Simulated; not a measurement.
## Is this FeF4 structure stable?

The structure comes from a generated guess, relaxed at this level; another structure or a mixture of phases may lie lower.

Theory: DFT PBE, scalar-relativistic, plane waves, PAW. Settings of the last relaxation (5-atom cell): 420 eV, 10×10×1 k points, Gaussian smearing of 0.10 eV, collinear spin.

Only a and b repeat, and vacuum parts the sheet from its images along c.

```cif
data_structure
_symmetry_space_group_name_H-M 'P 1'
_symmetry_Int_Tables_number 1
_cell_length_a 3.8323
_cell_length_b 3.8323
_cell_length_c 31.3503
_cell_angle_alpha 90.000
_cell_angle_beta 90.000
_cell_angle_gamma 90.000
_cell_volume 460.44
loop_
_atom_site_label
_atom_site_type_symbol
_atom_site_fract_x
_atom_site_fract_y
_atom_site_fract_z
_atom_site_occupancy
Fe1 Fe 0.50000 0.50000 0.28708 1
F1 F 0.50000 0.50000 0.34199 1
F2 F 0.50000 0.50000 0.23216 1
F3 F 0.50000 0.00000 0.28708 1
F4 F 0.00000 0.50000 0.28708 1
```

Energies over the elements count from the elements' standard structures at the same level (F₂ as a molecule), with no fitted energy shifts.

**Question.** These tests were run: energy against the elements; phonons on a 2×2×1 q mesh. What do they show?

**Answer.**

| test | result |
| --- | --- |
| energy against the elements | −1.90 eV/atom |
| phonons on a 2×2×1 q mesh | imaginary modes down to 55i cm⁻¹ |

It fails one test: phonons on a 2×2×1 q mesh. So it isn't even a local minimum.

No Hubbard U is applied to the open shell of Fe. Another magnetic order may lie lower. The run for the phonons used a 10×10×1 k mesh and Gaussian smearing of 0.20 eV. The cell carries site moments Fe 2.7; F 0.2 (×2) μB.

Wall-clock times, where recorded: PBE single point (5 atoms), 5.6 s; PBE cell relaxation (5 atoms), 31 s; PBE phonon run, 16 min. They ran on 4 threads of Arm Neoverse V1. Launch command: `dft run input.yaml --threads 4 --pin off --max-ram 8192MiB --backend cpu --events-out ev --progress --plain --runs-dir out`. This isn't a like-for-like benchmark. The hosts were shared with other jobs. The program was a development build.
